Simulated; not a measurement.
Below is a relaxed structure of Sc₂AlN₃. The cell was found from a structure generator's guess, not taken from experiment.

Method: DFT PBE, scalar-relativistic, plane waves, PAW. Cutoff 420 eV, Γ-centred mesh, Gaussian smearing, no spin polarisation.

```cif
data_structure
_symmetry_space_group_name_H-M 'P 1'
_symmetry_Int_Tables_number 1
_cell_length_a 3.1021
_cell_length_b 3.1021
_cell_length_c 7.5443
_cell_angle_alpha 90.000
_cell_angle_beta 90.000
_cell_angle_gamma 120.000
_cell_volume 62.87
loop_
_atom_site_label
_atom_site_type_symbol
_atom_site_fract_x
_atom_site_fract_y
_atom_site_fract_z
_atom_site_occupancy
Sc1 Sc 0.66667 0.33333 0.82491 1
Sc2 Sc 0.33333 0.66667 0.17509 1
Al1 Al 0.00000 0.00000 0.50000 1
N1 N 0.33333 0.66667 0.65042 1
N2 N 0.66667 0.33333 0.34958 1
N3 N 0.00000 0.00000 0.00000 1
```

Energies over the elements count from the elements' standard structures at the same level (N₂ as a molecule), with no fitted energy shifts.

Problem. What space group does it have?

Solution. P-3m1 (No. 164), with Sc and Al ordered on rock salt sites. Conventional cell: a = 3.102 Å, c = 7.544 Å. Sc is surrounded by 6 N at 2.22–2.23 Å, 3 Al at 3.04 Å and 9 Sc at 3.10–3.19 Å; Al has 6 N at 2.12 Å and 6 Sc at 3.04 Å; N on a site of symmetry 3m has 3 Al at 2.12 Å and 3 Sc at 2.22 Å; N on a site of symmetry -3m has 6 Sc at 2.23 Å.

Problem. How far does it lie from the elements in energy?

Solution. −1.595 eV/atom. It lies below the elements, which doesn't yet make it stable against other compounds or structures.

Problem. Is it a metal?

Solution. No, the gap on the 12×12×6 mesh is 0.42 eV.

The last run used a 12×12×6 mesh (in the run's order of axes) for its 6-atom cell and Gaussian smearing of 0.02 eV. Kohn–Sham gaps at this level usually fall short of measured ones. A later test with randomly moved atoms came back to the same energy, though modes that don't fit the test's cell weren't probed.

Wall-clock times with 6 atoms in the input, where recorded: PBE single point, 3.9 s; PBE cell relaxation (2 runs), 31 to 58 s each. They ran on one thread of AMD EPYC (Zen 3). Launch command: `dft run input.yaml --threads 1 --pin off --max-ram 2560MiB --backend cpu --events-out ev --progress --plain --runs-dir out`. Each time covers all that its run computed. The hosts were shared, so the times are rough. The program was a development build.
